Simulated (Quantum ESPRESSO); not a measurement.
## CoO: parallel and opposed starts

Aim: find out which collinear order of CoO costs least.

Program: Quantum ESPRESSO 7.5. Level of theory: PBEsol; plane waves with GBRV 1.5 PBEsol potentials, no spin-orbit coupling. Results are calculated unless marked as measured.

### Step 1. The structure

It takes space group I4/mmm (No. 139, tetragonal). The conventional cell has a = 3.016 Å, b = 3.016 Å, c = 4.214 Å, α = 90.00°, β = 90.00°, γ = 90.00°. Co has 6 O at 2.11 to 2.13 Å nearest. O has 6 Co at 2.11 to 2.13 Å nearest. Farther neighbours and most contacts between anions are not listed.

Coordinates:

```cif
data_structure
_symmetry_space_group_name_H-M 'I4/mmm'
_symmetry_Int_Tables_number 139
_cell_length_a 3.0160
_cell_length_b 3.0160
_cell_length_c 4.2145
_cell_angle_alpha 90.000
_cell_angle_beta 90.000
_cell_angle_gamma 90.000
_cell_volume 38.34
loop_
_atom_site_label
_atom_site_type_symbol
_atom_site_symmetry_multiplicity
_atom_site_Wyckoff_symbol
_atom_site_fract_x
_atom_site_fract_y
_atom_site_fract_z
_atom_site_occupancy
Co1 Co 2 a 0.00000 0.00000 0.00000 1
O1 O 2 b 0.00000 0.00000 0.50000 1
```

The cell comes from the Crystallography Open Database.

### Step 2. Start 1: ferro +

The signs are those of the starting moments on the seeded atoms, the atoms that are given a moment.

pw.in

```
&CONTROL
  calculation = 'scf'
  prefix = 'pwscf'
  outdir = './tmp'
  pseudo_dir = './pseudo'
  disk_io = 'nowf'
/
&SYSTEM
  ibrav = 0
  nat = 2
  ntyp = 2
  ecutwfc = 40
  ecutrho = 280
  nbnd = 20
  occupations = 'smearing'
  smearing = 'fd'
  degauss = 0.00367493
  nspin = 2
  starting_magnetization(1) = 0.1765
  starting_magnetization(2) = 0
/
&ELECTRONS
  conv_thr = 4d-09
  electron_maxstep = 150
  mixing_beta = 0.3
/
ATOMIC_SPECIES
Co     58.9332 co_pbesol_v1.2.uspp.F.UPF
O      15.9990 o_pbesol_v1.2.uspp.F.UPF
CELL_PARAMETERS angstrom
  -1.5080000000    1.5080000000    2.1072475377
   1.5080000000   -1.5080000000    2.1072475377
   1.5080000000    1.5080000000   -2.1072475377
ATOMIC_POSITIONS crystal
Co      0.0000000000    0.0000000000    0.0000000000
O       0.5000000000    0.5000000000    0.0000000000
K_POINTS automatic
10 10 10 0 0 0
```

Run with:

```bash
> OMP_NUM_THREADS=1 mpirun -n 4 pw.x -nk 4 -in pw.in > pw.out
```

The program printed:

```text
Program PWSCF v.7.5 starts

     Message from routine setup:
     using ibrav=0 with symmetry is DISCOURAGED, use correct ibrav instead

     K-points division:     npool     =       4
     Subspace diagonalization in iterative solution of the eigenvalue problem:

     G-vector sticks info
     --------------------
     sticks:   dense  smooth     PW     G-vecs:    dense   smooth      PW
     Sum         713     413    169                10193     4429    1163

     Using Slab Decomposition

     bravais-lattice index     =            0
     lattice parameter (alat)  =       5.6656  a.u.
     unit-cell volume          =     129.3525 (a.u.)^3
     number of atoms/cell      =            2
     number of atomic types    =            2
     number of electrons       =        23.00
     number of Kohn-Sham states=           20
     kinetic-energy cutoff     =      40.0000  Ry
     charge density cutoff     =     280.0000  Ry
     scf convergence threshold =      4.0E-09
     mixing beta               =       0.3000
     number of iterations used =            8  plain     mixing
     Exchange-correlation= SLA  PW   PSX  PSC
                           (   1   4  10   8   0   0   0)

     celldm(1)=   5.665593  celldm(2)=   0.000000  celldm(3)=   0.000000
     celldm(4)=   0.000000  celldm(5)=   0.000000  celldm(6)=   0.000000

     crystal axes: (cart. coord. in units of alat)
               a(1) = (  -0.502985   0.502985   0.702860 )
               a(2) = (   0.502985  -0.502985   0.702860 )
               a(3) = (   0.502985   0.502985  -0.702860 )

     reciprocal axes: (cart. coord. in units 2 pi/alat)
               b(1) = (  0.000000  0.994066  0.711379 )
               b(2) = (  0.994066  0.000000  0.711379 )
               b(3) = (  0.994066  0.994066  0.000000 )

     PseudoPot. # 1 for Co read from file:
     co_pbesol_v1.2.uspp.F.UPF
     Pseudo is Ultrasoft + core correction, Zval = 17.0
     Generated by new atomic code, or converted to UPF format
     Using radial grid of  863 points,  6 beta functions with:
                l(1) =   0
                l(2) =   0
                l(3) =   1
                l(4) =   1
                l(5) =   2
                l(6) =   2
     Q(r) pseudized with  8 coefficients,  rinner =    1.200   1.200   1.200
                                                       1.200   1.200

     PseudoPot. # 2 for O  read from file:
     o_pbesol_v1.2.uspp.F.UPF
     Pseudo is Ultrasoft + core correction, Zval =  6.0
     Generated by new atomic code, or converted to UPF format
     Using radial grid of  737 points,  5 beta functions with:
                l(1) =   0
                l(2) =   0
                l(3) =   1
                l(4) =   1
                l(5) =   2
     Q(r) pseudized with  8 coefficients,  rinner =    0.900   0.900   0.900
                                                       0.900   0.900

     atomic species   valence    mass     pseudopotential
     Co               17.00    58.93320     Co( 1.00)
     O                 6.00    15.99900     O ( 1.00)

     Starting magnetic structure
     atomic species   magnetization
     Co              0.176
     O               0.000

     16 Sym. Ops., with inversion, found

   Cartesian axes

     site n.     atom                  positions (alat units)
         1        Co     tau(   1) = (   0.0000000   0.0000000   0.0000000  )
         2        O      tau(   2) = (   0.0000000   0.0000000   0.7028603  )

     number of k points=   102  Fermi-Dirac smearing, width (Ry)=  0.0037

     Number of k-points >= 100: set verbosity='high' to print them.

     Dense  grid:    10193 G-vectors     FFT dimensions: (  32,  32,  32)

     Smooth grid:     4429 G-vectors     FFT dimensions: (  24,  24,  24)

     Check: negative core charge=   -0.000039
     Generating pointlists ...
     new r_m :   0.2899 (alat units)  1.6426 (a.u.) for type    1
     new r_m :   0.2899 (alat units)  1.6426 (a.u.) for type    2

     Initial potential from superposition of free atoms

     starting charge      22.0000, renormalised to      23.0000
     Starting wfcs are   17 randomized atomic wfcs +    3 random wfcs

     Self-consistent Calculation

     iteration #  1     ecut=    40.00 Ry     beta= 0.30
     Davidson diagonalization with overlap
     ethr =  1.00E-02,  avg # of iterations =  4.9

     total energy              =    -328.16952524 Ry
     estimated scf accuracy    <       7.11608789 Ry

     total magnetization       =     3.03 Bohr mag/cell
     absolute magnetization    =     3.08 Bohr mag/cell

     iteration #  2     ecut=    40.00 Ry     beta= 0.30
     Davidson diagonalization with overlap
     ethr =  1.00E-02,  avg # of iterations =  2.0

     total energy              =    -329.28798414 Ry
     estimated scf accuracy    <       8.50890074 Ry

     total magnetization       =     0.36 Bohr mag/cell
     absolute magnetization    =     0.40 Bohr mag/cell

     iteration #  3     ecut=    40.00 Ry     beta= 0.30
     Davidson diagonalization with overlap
     ethr =  1.00E-02,  avg # of iterations =  1.4

     total energy              =    -330.42103517 Ry
     estimated scf accuracy    <       0.19569063 Ry

     total magnetization       =     3.00 Bohr mag/cell
     absolute magnetization    =     3.01 Bohr mag/cell

     [... further iterations left out ...]

     iteration # 12     ecut=    40.00 Ry     beta= 0.30
     Davidson diagonalization with overlap
     ethr =  1.10E-09,  avg # of iterations =  1.2

     total energy              =    -330.42869567 Ry
     estimated scf accuracy    <       0.00000031 Ry

     total magnetization       =     2.99 Bohr mag/cell
     absolute magnetization    =     3.01 Bohr mag/cell

     iteration # 13     ecut=    40.00 Ry     beta= 0.30
     Davidson diagonalization with overlap
     ethr =  1.10E-09,  avg # of iterations =  1.8

     total energy              =    -330.42869577 Ry
     estimated scf accuracy    <       0.00000013 Ry

     total magnetization       =     2.99 Bohr mag/cell
     absolute magnetization    =     3.01 Bohr mag/cell

     iteration # 14     ecut=    40.00 Ry     beta= 0.30
     Davidson diagonalization with overlap
     ethr =  5.80E-10,  avg # of iterations =  1.6

     total energy              =    -330.42869580 Ry
     estimated scf accuracy    <       0.00000002 Ry

     total magnetization       =     2.99 Bohr mag/cell
     absolute magnetization    =     3.01 Bohr mag/cell

     iteration # 15     ecut=    40.00 Ry     beta= 0.30
     Davidson diagonalization with overlap
     ethr =  6.91E-11,  avg # of iterations =  1.9

     Magnetic moment per site  (integrated on atomic sphere of radius R)
     atom   1 (R=0.290)  charge= 14.5607  magn=  2.5289
     atom   2 (R=0.290)  charge=  5.6952  magn=  0.3512

     End of self-consistent calculation

     Number of k-points >= 100: set verbosity='high' to print the bands.

     the Fermi energy is    13.9548 ev

!    total energy              =    -330.42869581 Ry
     estimated scf accuracy    <          2.0E-09 Ry
     smearing contrib. (-TS)   =      -0.00216245 Ry
     internal energy E=F+TS    =    -330.42653336 Ry

     The total energy is F=E-TS. E is the sum of the following terms:
     one-electron contribution =    -181.72082807 Ry
     hartree contribution      =     104.14675893 Ry
     xc contribution           =     -39.56002828 Ry
     ewald contribution        =    -213.29243594 Ry

     total magnetization       =     2.99 Bohr mag/cell
     absolute magnetization    =     3.01 Bohr mag/cell

     convergence has been achieved in  15 iterations

=------------------------------------------------------------------------------=
   JOB DONE.
=------------------------------------------------------------------------------=
```

Elapsed: 11 s, on 4 MPI ranks of Intel Xeon 6975P-C (Granite Rapids), shared host; peak memory 0.32 GiB.

Spin moment in the atom's sphere by atom:

```csv
atom,spin moment in the atom's sphere (μB)
Co1,2.53
O2,0.35
```

Numbers from this step:

| Quantity | Value |
| --- | --- |
| smearing term TS | 0.02942 eV |
| magnetization | 2.986 μB |
| absolute magnetization | 3.012 μB |
| final state | ferromagnetic |

### Step 3. Run 2 (antiferro q=(1/2,1/2,1/2) +−)

The cell is doubled to 4 atoms to hold this order. The wavevector q is in fractions of the reciprocal vectors of the crystal's primitive cell, as the cells of these inputs are built from it; moments change sign between cells as cos(2π q·R).

pw.in

```
&CONTROL
  calculation = 'scf'
  prefix = 'pwscf'
  outdir = './tmp'
  pseudo_dir = './pseudo'
  disk_io = 'nowf'
/
&SYSTEM
  ibrav = 0
  nat = 4
  ntyp = 3
  ecutwfc = 40
  ecutrho = 280
  nbnd = 32
  occupations = 'smearing'
  smearing = 'fd'
  degauss = 0.00367493
  nspin = 2
  starting_magnetization(1) = 0.1765
  starting_magnetization(2) = -0.1765
  starting_magnetization(3) = 0
/
&ELECTRONS
  conv_thr = 8d-09
  electron_maxstep = 150
  mixing_beta = 0.3
/
ATOMIC_SPECIES
Co1    58.9332 co_pbesol_v1.2.uspp.F.UPF
Co2    58.9332 co_pbesol_v1.2.uspp.F.UPF
O      15.9990 o_pbesol_v1.2.uspp.F.UPF
CELL_PARAMETERS angstrom
  -3.0160000000    3.0160000000    4.2144950754
   0.0000000000    0.0000000000    4.2144950754
   0.0000000000    3.0160000000    0.0000000000
ATOMIC_POSITIONS crystal
Co1     0.0000000000    0.0000000000    0.0000000000
Co2     0.5000000000    0.0000000000    0.0000000000
O       0.0000000000    0.5000000000    0.0000000000
O       0.5000000000    0.5000000000    0.0000000000
K_POINTS automatic
5 10 10 0 0 0
```

The program printed:

```text
[banner, memory and clock lines left out]
Program PWSCF v.7.5 starts

     Message from routine setup:
     using ibrav=0 with symmetry is DISCOURAGED, use correct ibrav instead

     bravais-lattice index     =            0
     lattice parameter (alat)  =      11.3312  a.u.
     unit-cell volume          =     258.7050 (a.u.)^3
     number of atoms/cell      =            4
     number of atomic types    =            3
     number of electrons       =        46.00
     number of Kohn-Sham states=           32
     kinetic-energy cutoff     =      40.0000  Ry
     charge density cutoff     =     280.0000  Ry
     scf convergence threshold =      8.0E-09
     mixing beta               =       0.3000
     number of iterations used =            8  plain     mixing
     Exchange-correlation= SLA  PW   PSX  PSC
                           (   1   4  10   8   0   0   0)

     celldm(1)=  11.331186  celldm(2)=   0.000000  celldm(3)=   0.000000
     celldm(4)=   0.000000  celldm(5)=   0.000000  celldm(6)=   0.000000

     crystal axes: (cart. coord. in units of alat)
               a(1) = (  -0.502985   0.502985   0.702860 )
               a(2) = (   0.000000   0.000000   0.702860 )
               a(3) = (   0.000000   0.502985   0.000000 )

     reciprocal axes: (cart. coord. in units 2 pi/alat)
               b(1) = ( -1.988132  0.000000  0.000000 )
               b(2) = (  1.988132 -0.000000  1.422758 )
               b(3) = (  1.988132  1.988132 -0.000000 )

     PseudoPot. # 1 for Co read from file:
     co_pbesol_v1.2.uspp.F.UPF
     Pseudo is Ultrasoft + core correction, Zval = 17.0

     PseudoPot. # 2 for Co read from file:
     co_pbesol_v1.2.uspp.F.UPF
     Pseudo is Ultrasoft + core correction, Zval = 17.0

     PseudoPot. # 3 for O  read from file:
     o_pbesol_v1.2.uspp.F.UPF
     Pseudo is Ultrasoft + core correction, Zval =  6.0

     atomic species   valence    mass     pseudopotential
     Co1              17.00    58.93320     Co( 1.00)
     Co2              17.00    58.93320     Co( 1.00)
     O                 6.00    15.99900     O ( 1.00)

     Starting magnetic structure
     atomic species   magnetization
     Co1             0.176
     Co2            -0.176
     O               0.000

     16 Sym. Ops., with inversion, found

   Cartesian axes

     site n.     atom                  positions (alat units)
         1        Co1    tau(   1) = (   0.0000000   0.0000000   0.0000000  )
         2        Co2    tau(   2) = (  -0.2514924   0.2514924   0.3514302  )
         3        O      tau(   3) = (   0.0000000   0.0000000   0.3514302  )
         4        O      tau(   4) = (  -0.2514924   0.2514924   0.7028603  )

     number of k points=    63  Fermi-Dirac smearing, width (Ry)=  0.0037
                       cart. coord. in units 2pi/alat
        k(    1) = (   0.0000000   0.0000000   0.0000000), wk =   0.0020000
        k(    2) = (   0.1988132   0.1988132   0.0000000), wk =   0.0080000
        k(    3) = (   0.3976264   0.3976264   0.0000000), wk =   0.0080000
        k(    4) = (   0.5964395   0.5964395   0.0000000), wk =   0.0080000
        k(    5) = (   0.7952527   0.7952527   0.0000000), wk =   0.0080000
        [... 58 further k-points ...]

     Dense  grid:    20407 G-vectors     FFT dimensions: (  64,  45,  32)

     Smooth grid:     8861 G-vectors     FFT dimensions: (  45,  36,  24)

     Check: negative core charge=   -0.000039
     Generating pointlists ...
     new r_m :   0.1450 (alat units)  1.6426 (a.u.) for type    1
     new r_m :   0.1450 (alat units)  1.6426 (a.u.) for type    2
     new r_m :   0.1450 (alat units)  1.6426 (a.u.) for type    3

     Initial potential from superposition of free atoms

     starting charge      44.0000, renormalised to      46.0000
     Starting wfcs are   34 randomized atomic wfcs

     Self-consistent Calculation

     iteration #  1     ecut=    40.00 Ry     beta= 0.30
     Davidson diagonalization with overlap
     ethr =  1.00E-02,  avg # of iterations =  3.0

     total energy              =    -656.43060182 Ry
     estimated scf accuracy    <      13.90993343 Ry

     total magnetization       =    -0.00 Bohr mag/cell
     absolute magnetization    =     6.00 Bohr mag/cell

     iteration #  2     ecut=    40.00 Ry     beta= 0.30
     Davidson diagonalization with overlap
     ethr =  1.00E-02,  avg # of iterations =  2.7

     total energy              =    -658.66178226 Ry
     estimated scf accuracy    <      16.32992574 Ry

     total magnetization       =    -0.00 Bohr mag/cell
     absolute magnetization    =     0.81 Bohr mag/cell

     [... further iterations left out ...]

     iteration # 15     ecut=    40.00 Ry     beta= 0.30
     Davidson diagonalization with overlap
     ethr =  1.61E-10,  avg # of iterations =  1.0

     total energy              =    -660.84099071 Ry
     estimated scf accuracy    <       0.00000009 Ry

     total magnetization       =     0.00 Bohr mag/cell
     absolute magnetization    =     5.11 Bohr mag/cell

     iteration # 16     ecut=    40.00 Ry     beta= 0.30
     Davidson diagonalization with overlap
     ethr =  1.61E-10,  avg # of iterations =  1.0

     Magnetic moment per site  (integrated on atomic sphere of radius R)
     atom   1 (R=0.145)  charge= 14.5761  magn=  2.3241
     atom   2 (R=0.145)  charge= 14.5762  magn= -2.3241
     atom   3 (R=0.145)  charge=  5.6831  magn= -0.1018
     atom   4 (R=0.145)  charge=  5.6831  magn=  0.1017

     End of self-consistent calculation

     Number of k-points >= 100: set verbosity='high' to print the bands.

     the Fermi energy is    13.8771 ev

!    total energy              =    -660.84099072 Ry
     estimated scf accuracy    <          7.5E-09 Ry
     smearing contrib. (-TS)   =      -0.00537292 Ry
     internal energy E=F+TS    =    -660.83561780 Ry

     The total energy is F=E-TS. E is the sum of the following terms:
     one-electron contribution =    -363.66721256 Ry
     hartree contribution      =     208.50122541 Ry
     xc contribution           =     -79.08475877 Ry
     ewald contribution        =    -426.58487188 Ry

     total magnetization       =     0.00 Bohr mag/cell
     absolute magnetization    =     5.11 Bohr mag/cell

     convergence has been achieved in  16 iterations
```

It took 27 s on 4 MPI ranks; peak memory 0.45 GiB.

Spin moment in the atom's sphere by atom:

```csv
atom,spin moment in the atom's sphere (μB)
Co1,2.32
Co2,-2.32
O3,-0.10
O4,0.10
```

Numbers from this step:

- smearing term TS: 0.07310 eV
- magnetization: 0 μB
- absolute magnetization: 5.106 μB
- final state: antiferromagnetic

(Continued in part 2 of 2.)

[Logs and program files are shortened in this print: banners, set-up blocks, solver, clock and traceback lines can be left out without a mark of their own.]

[Logs are printed without paths, hosts, clocks, repeated set-up lines and the standing remarks that a program may print on its own settings, such as how far it seeks lower states.]

[Hosts, paths, dates, database ids (printed as entryN), source tags and the programs' standing remarks are cut or masked in the printed files.]

[Where a cell is said to come from a database of computed structures, the database is the Materials Project.]
